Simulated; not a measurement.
## Bands of TiSb

```xyz
4
Lattice="4.7741 0.0000 0.0000 -2.3871 4.1345 0.0000 0.0000 0.0000 5.4874" Properties=species:S:1:pos:R:3 pbc="T T T"
Ti    0.0000    2.7563   -0.3402
Ti    2.3871    1.3782    2.4035
Sb    0.0000    2.7563    2.4035
Sb    2.3871    1.3782    5.1471
```

Atom numbers follow the list: Ti1, Ti2, Sb3, Sb4.

The cell was built from the wurtzite type and relaxed in the same program, and has space group P6_3/mmc; it needn't be a known or the stable phase. The relaxation left the symmetry of that type.

No spin–orbit coupling, which matters for the heavy atoms here.

The calculation used DFT, PBE, all-electron LAPW, scalar-relativistic.

Numerical set-up: a Γ-centred 10×10×6 k mesh, Fermi–Dirac smearing of 0.05 eV, basis error target 0.5 meV/atom, no spin polarisation.

Points in fractions of the reciprocal vectors of this cell: Γ (0, 0, 0), M (0.5, 0, 0), K (0.333, 0.333, 0), A (0, 0, 0.5), L (0.5, 0, 0.5), H (0.333, 0.333, 0.5). The path joins them by straight lines in the order Γ–M–K–Γ–A–L–H–A–L; legs that retrace an earlier one aren't tabulated. Energies are in eV from the Fermi level.

Problem. List the levels at M between -14 and 1 eV.

Solution. -9.92, -9.22, -3.88, -2.88, -2.88, -2.30, -2.20, -0.79, -0.69, -0.14, 0.41, 0.50, 0.99.

Problem. List the levels at K between -14 and 1 eV.

Solution. -9.54 (×2), -3.79, -2.73 (×2), -2.48 (×2), -1.03, -0.55, -0.50, 0.47, 0.50 (×2).

Problem. List the levels at H between -14 and 1 eV.

Solution. -9.22 (×2), -4.62 (×2), -3.02 (×2), -1.82 (×2), -0.13 (×2), 0.71 (×2).

Problem. What is the band gap?

Solution. none: bands cross the Fermi level, a metal.

The run behind this (4 atoms in its input) took 2.4 min (wall time) on one thread (processor not recorded). The command was `dft run input.yaml --threads 1 --pin off --max-ram 3072MiB --backend cpu --events-out ev --progress --plain --runs-dir out`. The program was a development build.
